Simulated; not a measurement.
All numbers below come from DFT PBE, scalar-relativistic, plane waves, PAW, and for the lanthanide a 4f-in-core norm-conserving potential. All cells share a 690 eV cutoff and Γ-centred k meshes spaced at most about 0.3 Å⁻¹ (about 0.25 or finer for metals, 2π included). No spin polarisation.

These are static total energies at zero pressure.

**Question.** Order these relaxed structures of Tb3CdP by energy, lowest first, with the energy over the lowest of them.
A. Space group Pm-3m (No. 221), cubic, a = 5.534 Å. Around Tb lie 2 Cd at 2.77 Å, 4 P at 3.91 Å and 8 Tb at 3.91 Å; Cd has 6 Tb at 2.77 Å; around P lie 12 Tb at 3.91 Å.
B. Space group Pm-3m (No. 221), cubic, a = 5.293 Å. Around Tb lie 2 P at 2.65 Å, 4 Cd at 3.74 Å and 8 Tb at 3.74 Å; around Cd lie 12 Tb at 3.74 Å; P has 6 Tb at 2.65 Å.
C. Space group P-6m2 (No. 187), hexagonal, a = 4.804 Å, c = 6.971 Å. Tb on a site of symmetry 3m is surrounded by 1 Tb at 3.07 Å, 3 P at 3.17 Å, 3 Cd at 3.39 Å, 3 Tb at 3.39 Å and 1 Tb at 3.90 Å; around Tb on a site of symmetry -6m2 lie 3 Cd at 2.77 Å, 6 Tb at 3.39 Å and 2 P at 3.49 Å; Cd is surrounded by 3 Tb at 2.77 Å and 6 Tb at 3.39 Å; P has 6 Tb at 3.17 Å and 2 Tb at 3.49 Å.

**Answer.** B (0 meV/atom), C (303 meV/atom), A (981 meV/atom). Forms: B antiperovskite type, Pm-3m; C P-6m2; A antiperovskite type, Pm-3m. Counting Cd or Tb atoms around P (for each partner element, those within 1.25 times its shortest distance or 1.15 times the sum of covalent radii, where it is the nearest in units of that sum or under 1.3; the shortest distance is added where it exceeds 1.18 times the sum of covalent radii): B has P 6; C has P 8; A has P 12 from 3.9 Å. All come from invented guesses.

Cells relaxed within their symmetry can be saddle points. Some structure types and database cells were kept out of the candidates from the start, so a known form may be missing.

The lanthanide is trivalent by construction, without f bands, f moments or other valences.
